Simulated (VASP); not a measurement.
NaMgF3, 40 atoms in the cell. Symmetry: Pm-3m, No. 221, cubic system. The conventional cell has a = 3.876 Å, b = 3.876 Å, c = 3.876 Å, α = 90.00°, β = 90.00°, γ = 90.00°. Na (site symmetry m-3m) is surrounded by 12 F at 2.74 Å. Mg (site symmetry m-3m) has 6 F at 1.94 Å as nearest neighbours. F (site symmetry 4/mmm) is surrounded by 2 Mg at 1.94 Å. The cell comes from a database or a generator and needn't be the stable form of this composition.

```yaml
Program: VASP 6.6.1
Task: electric field gradients
Functional: PBE
Potentials_or_basis: VASP PAW PBE potentials, release 64 (Na_pv, Mg, F)
Cutoff: 520 eV
k_mesh: 3 × 3 × 3
Occupations: gaussian, width 0.01 eV
Spin: no spin polarisation
Dipole_correction: no
Further_INCAR_settings: LREAL = Auto; ALGO = Fast; EDIFF = 1e-08; NBANDS = 146
```

Potentials or basis: VASP PAW PBE potentials, release 64 (Na_pv, Mg, F).

Run with:

```bash
$ cat potpaw_PBE.64/Na_pv/POTCAR potpaw_PBE.64/Mg/POTCAR potpaw_PBE.64/F/POTCAR > POTCAR
$ mpirun -np 1 vasp_std > vasp.out
```

Hardware: 1 thread of Intel(R) Xeon(R) Platinum 8259CL CPU @ 2.50GHz (Skylake/Cascade Lake) (shared host).

Question: How long does it take, and how much memory?

Answer: Wall time 11 min on 1 thread of Intel(R) Xeon(R) Platinum 8259CL CPU @ 2.50GHz (Skylake/Cascade Lake), with other jobs on the host, peak memory 0.57 GiB. Counts: scf iterations 20, k points 4.
